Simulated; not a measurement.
Input

```yaml
crystal:
  lattice:
    - [4.0956019945, 0.0, 0.0]
    - [-2.0478009972, 3.546895371, 0.0]
    - [0.0, 0.0, 2.4589703224]
  atoms:
    - { symbol: Cu, position: [1.0, 1.0, 0.0] }
    - { symbol: Cu, position: [0.3333333333, 0.6666666667, 0.5] }
    - { symbol: Cu, position: [0.6666666667, 0.3333333333, 0.5] }
hamiltonian:
  xc: blyp
  pseudopotentials:
    kind: paw
    paw:
      Cu: "pseudopotentials/Cu.paw"
basis:
  ecutwfc: 420
  fft_grid_basis: typed
kpoints:
  mp_grid: { grid: [10, 10, 14], shift: [0, 0, 0] }
magnetization:
  spin_polarized: false
scf:
  occupations: { method: fermi_dirac, width: 0.1 }
  lower_state_search: "off"
output:
  stress: true
```

and its output:

```
Engine: dft, aarch64-unknown-linux-gnu
Pseudopotentials: kind: paw
Pseudopotential: Cu, paw, valence charge 19, recommended cutoff 420 eV (normal) 
Functional definition: BLYP
  parameter beta = 0.0042
  parameter a = 0.04918
  parameter b = 0.132
  parameter c = 0.2533
  parameter d = 0.349
  exchange = b88_x(beta = beta)
  correlation = lyp_c(a = a, b = b, c = c, d = d)
Crystal: 3 atoms, lattice volume = 35.721 Å³
Basis set: ecut = 420 eV, 681 PW (Γ), exchange–correlation on 60×60×36 points (8 copies of the dense FFT grid, shifted against one another)
Bands: 33, of which v1, the nominal top of the filled ones, is band 29 counted from 1 (28 counted from 0)
Symmetry: 24 space group operations
Space group: P6/mmm (ITA 191), of the structure as read, at distance tolerance 3.3e-5 Å
k-points: 112 of 1400
Non-local potential: Cu, projectors of the file, l = 0: 3, l = 1: 2, l = 2: 3, l = 3: 1
PAW form: soft (Blöchl's): semilocal exchange-correlation on the pseudo side does not see the compensation charge
PAW frozen core: Cu, regenerated for the run's functional, and the local potential with it (the file was generated under x = pbe(κ = 0.804, μ = 0.2195149727645171), c = pbe(β = 0.06672455060314922))
PAW one-centre angular grid: Cu, 590 points (default); XC on 64 Gauss nodes
Initial density: superposition of atomic densities (neutral atoms: chi_scale 0, normalization atom), corrected by the library's trained network
Initial wavefunctions: pseudopotential atomic-orbital guess
Functional: x = b88, c = lyp
SCF iter   1: F=—  HF=-19902.290035 eV  |F-HF|=—  |Δ(HF+E_count)|=         —  Δρ=2.06e-2  dr2=1.06e-1  ethr=1.77e-3  ⟨swp⟩=5.0  Hψ=11976  notcnv=0
SCF iter   2: F=—  HF=-19902.277978 eV  |F-HF|=—  |Δ(HF+E_count)|=   1.21e-2  Δρ=9.82e-3  dr2=2.84e-2  ethr=1.87e-4  ⟨swp⟩=2.0  Hψ=4883  notcnv=0  defer=6
SCF iter   3: F=—  HF=-19902.273874 eV  |F-HF|=—  |Δ(HF+E_count)|=   4.10e-3  Δρ=3.53e-3  dr2=2.82e-3  ethr=4.98e-5  ⟨swp⟩=1.0  Hψ=3682  notcnv=0  defer=6
SCF iter   4: F=—  HF=-19902.273186 eV  |F-HF|=—  |Δ(HF+E_count)|=   6.88e-4  Δρ=4.42e-4  dr2=2.40e-5  ethr=4.95e-6  ⟨swp⟩=2.0  Hψ=5459  notcnv=0  defer=6
SCF iter   5: F=—  HF=-19902.273281 eV  |F-HF|=—  |Δ(HF+E_count)|=   9.51e-5  Δρ=4.64e-4  dr2=4.02e-5  ethr=4.20e-8  ⟨swp⟩=2.0  Hψ=6846  notcnv=0  defer=6
SCF iter   6: F=—  HF=-19902.273270 eV  |F-HF|=—  |Δ(HF+E_count)|=   1.11e-5  Δρ=6.72e-5  dr2=8.43e-7  ethr=4.20e-8  ⟨swp⟩=2.0  Hψ=5982  notcnv=0  defer=6
SCF iter   7: F=-19902.273270 eV  HF=-19902.273270 eV  |F-HF|=1.30e-8  |Δ(HF+E_count)|=   2.03e-7  Δρ=4.89e-6  dr2=3.19e-9  ethr=1.75e-10  ⟨swp⟩=5.0  Hψ=15674  notcnv=0
SCF 1 converged in 7 iterations: F = -19902.273270 eV  dr2 = 3.19e-9
SCF converged after 7 iterations
Free energy (F): -19902.273270 eV
Harris-Foulkes:  -19902.273270 eV  (|F-HF|=1.30e-8)
Internal energy: -19902.242656 eV  (E = F + TS)
E sigma→0 (E₀):  -19902.257963 eV
Entropy (-TS):   -0.030614 eV (-10.205 meV/atom)
Fermi energy:    17.096453 eV
--- Per-component energies (eV) ---
  E_band       = -1060.961140
  E_kinetic    = 902.809105
  E_local      = -12226.369649  (includes V_loc(G=0)·N_el)
  E_nonlocal   = 1157.160375
  E_hartree    = 5402.031958
  E_xc         = -265.104990
  E_vxc        = -341.133989  (∫ρ·V_xc dr)
  E_paw        = -5025.450885  (= ΣΔE_a)
  E_vpaw       = -1357.492403  (= ΣTr[D̂ρ^β])
  E_aug_tail   = 0.000752  (compensation charges beyond the density's cutoff)
  E_ewald      = -9847.320730
  E_core_change = 0.001408  (= ΣΔE_core)
  E_smearing   = -0.030614  (= −TS)
  E_closure    = 0.000000  (closes the sum)
  Σ components = -19902.273270   (vs F -19902.273270, Δ=0.00e0)
--- Stress (GPa, compression-positive) ---
       11.528723       0.000000       0.000000
        0.000000      11.528723       0.000000
        0.000000       0.000000      10.873462
  P = ⅓ Tr σ = 11.3103 GPa (113.103 kbar)
```

The BLYP equation of state behind this (3 atoms in its input) took 3.5 s on 2 threads of Arm Neoverse V1. The host was shared with other jobs. The program was a development build.
